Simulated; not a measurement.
**P started on an O site next to an O vacancy in monoclinic HfO2, 95 atoms, charge +2 (first site at 0.464, 0.419, 0.580 in fractions of the cell)**

All numbers come from an electronic-structure code (PAW, plane waves, no spin–orbit coupling) at the single k point (¼, ¼, ¼) without its symmetry partners. The atoms were relaxed with PBEsol in a fixed cell; other functionals are single points on those atoms unless said otherwise. The valence top and gap of the host come from its small cell on a dense mesh, with the band extrema sought between the mesh points, lined up by the mean potential, PBEsol gap 3.97 eV, HSE06 gap 5.67 eV, r²SCAN gap 4.58 eV. The charge correction uses an assumed dielectric constant of 18.

Relaxed structure:

```
CELL_PARAMETERS angstrom
10.19203 0.00000 -0.02812
0.00000 10.35305 0.00000
-1.73065 0.00000 10.39827
ATOMIC_POSITIONS crystal
Hf 0.13961 0.01679 0.10220
Hf 0.13345 0.01893 0.60225
Hf 0.13714 0.52033 0.10126
Hf 0.13935 0.52563 0.60932
Hf 0.63975 0.02083 0.10207
Hf 0.64180 0.02150 0.60402
Hf 0.63796 0.52086 0.10404
Hf 0.65338 0.52795 0.60336
Hf 0.36286 0.26764 0.14347
Hf 0.36125 0.24139 0.67410
Hf 0.36231 0.77114 0.14330
Hf 0.36273 0.77559 0.64497
Hf 0.85996 0.27161 0.14506
Hf 0.86216 0.27075 0.64623
Hf 0.86187 0.76917 0.14414
Hf 0.86283 0.77410 0.64722
Hf 0.38052 0.49208 0.36386
Hf 0.36120 0.47641 0.89485
Hf 0.36503 0.97781 0.39443
Hf 0.36410 0.97341 0.89922
Hf 0.86576 0.47907 0.39510
Hf 0.86032 0.47927 0.89687
Hf 0.86052 0.97884 0.39381
Hf 0.86095 0.97666 0.89598
Hf 0.13394 0.22096 0.34307
Hf 0.13223 0.22855 0.85841
Hf 0.13752 0.73105 0.35208
Hf 0.14005 0.72804 0.85462
Hf 0.64218 0.22809 0.35357
Hf 0.64343 0.22819 0.85808
Hf 0.64524 0.73434 0.35052
Hf 0.63858 0.72741 0.85334
O 0.03484 0.16439 0.16970
O 0.03365 0.16708 0.67128
O 0.03465 0.66701 0.17016
O 0.03753 0.66925 0.67020
O 0.53903 0.17121 0.16610
O 0.54153 0.17564 0.66970
O 0.53831 0.67285 0.16686
O 0.54234 0.67637 0.66229
O 0.45949 0.42651 0.08697
O 0.46465 0.92139 0.08227
O 0.46089 0.92914 0.58384
O 0.96464 0.41701 0.07961
O 0.96932 0.41688 0.57957
O 0.96454 0.91667 0.08009
O 0.96259 0.91961 0.57870
O 0.46826 0.32850 0.32796
O 0.45996 0.31279 0.85126
O 0.46491 0.82869 0.33181
O 0.46337 0.82494 0.83190
O 0.96912 0.33083 0.32990
O 0.95828 0.32810 0.83207
O 0.96208 0.82702 0.33172
O 0.96558 0.83093 0.82950
O 0.03514 0.07668 0.41654
O 0.03391 0.07844 0.92221
O 0.04641 0.57321 0.42099
O 0.03570 0.57945 0.91928
O 0.53766 0.08126 0.41943
O 0.53958 0.07343 0.91513
O 0.55487 0.57633 0.41058
O 0.53768 0.57379 0.91483
O 0.22424 0.37889 0.24701
O 0.21362 0.37104 0.74292
O 0.22492 0.87823 0.23977
O 0.22353 0.87603 0.73894
O 0.72707 0.37926 0.24087
O 0.72006 0.38204 0.73960
O 0.72488 0.88008 0.23863
O 0.72379 0.87894 0.73993
O 0.27627 0.12699 0.01020
O 0.26608 0.14669 0.51052
O 0.27727 0.62787 0.00680
O 0.27951 0.63778 0.50536
O 0.77774 0.12921 0.00945
O 0.77794 0.12978 0.50893
O 0.77568 0.62786 0.00832
O 0.78606 0.63253 0.50916
O 0.27835 0.11882 0.25864
O 0.26683 0.10954 0.76648
O 0.27374 0.62708 0.25058
O 0.27661 0.62086 0.76033
O 0.77778 0.12094 0.25887
O 0.77712 0.12004 0.75928
O 0.77887 0.62032 0.25867
O 0.78026 0.62198 0.75862
O 0.22255 0.36896 0.99355
O 0.22428 0.87629 0.48853
O 0.22441 0.86887 0.99064
O 0.72620 0.37276 0.49108
O 0.72344 0.37028 0.99198
O 0.72281 0.87278 0.49056
O 0.72353 0.86875 0.98949
P 0.40580 0.45293 0.59277
```

Chemical potentials μ are those of reference phases of the elements at zero temperature by the same functional (the usual solids, diamond for C, grey Sn, and the molecules H2, N2, O2, F2, Cl2, Br2 and S8).

| functional | E(defect) − E(host) − Σ nμ + q·E_VBM (eV) | monopole (eV) | alignment (eV) | formation energy at E_F = VBM (eV) | moment (μB) | wall time, shared host |
| --- | --- | --- | --- | --- | --- | --- |
| PBEsol | 8.27 | 0.44 | -0.17 | 8.54 | 1.0 | 14 s on NVIDIA GB200 (relaxation) |

Q: Estimate the formation energy and moment that HSE06 gives on these atoms.

A: 6.87 eV at E_F = VBM (6.57 eV before the monopole term 0.44 eV and the alignment -0.14 eV), moment 1.0 μB. r²SCAN gives 8.68 eV.

HSE06 one-electron levels near the gap (the ten most localised at most), from the host's valence top, not corrected for the charge's images:

| level (eV) | spin | filling | atoms sharing it | element of the atom with most weight |
| --- | --- | --- | --- | --- |
| -0.15 | up | 1.00 | 15.5 | O |
| -0.14 | down | 1.00 | 15.6 | O |
| 0.61 | up | 1.00 | 5.2 | P |
| 0.80 | down | 1.00 | 5.0 | P |
| 0.87 | up | 1.00 | 4.2 | P |
| 1.10 | down | 1.00 | 4.3 | P |
| 1.55 | up | 1.00 | 3.5 | P |
| 3.71 | down | 0.00 | 3.6 | P |
| 5.20 | up | 0.00 | 12.1 | Hf |
| 5.23 | down | 0.00 | 12.1 | Hf |

r²SCAN one-electron levels near the gap (the ten most localised at most), from the host's valence top, not corrected for the charge's images:

| level (eV) | spin | filling | atoms sharing it | element of the atom with most weight |
| --- | --- | --- | --- | --- |
| -0.14 | up | 1.00 | 16.0 | O |
| -0.13 | down | 1.00 | 15.8 | O |
| 0.41 | up | 1.00 | 6.0 | P |
| 0.56 | down | 1.00 | 5.7 | P |
| 0.66 | up | 1.00 | 4.7 | P |
| 0.85 | down | 1.00 | 4.7 | P |
| 1.31 | up | 1.00 | 3.8 | P |
| 2.76 | down | 0.00 | 3.8 | P |
| 4.23 | up | 0.00 | 12.2 | Hf |
| 4.25 | down | 0.00 | 12.3 | Hf |

PBEsol tends to spread a hole over several anions where a hybrid would trap it on one, and single points on PBEsol atoms lack that distortion.

All elements are taken at their own reference at once; growth conditions shift these energies, within the limits that competing phases set.

One k point and a cell of this size can leave errors of several tenths of an eV in such numbers.
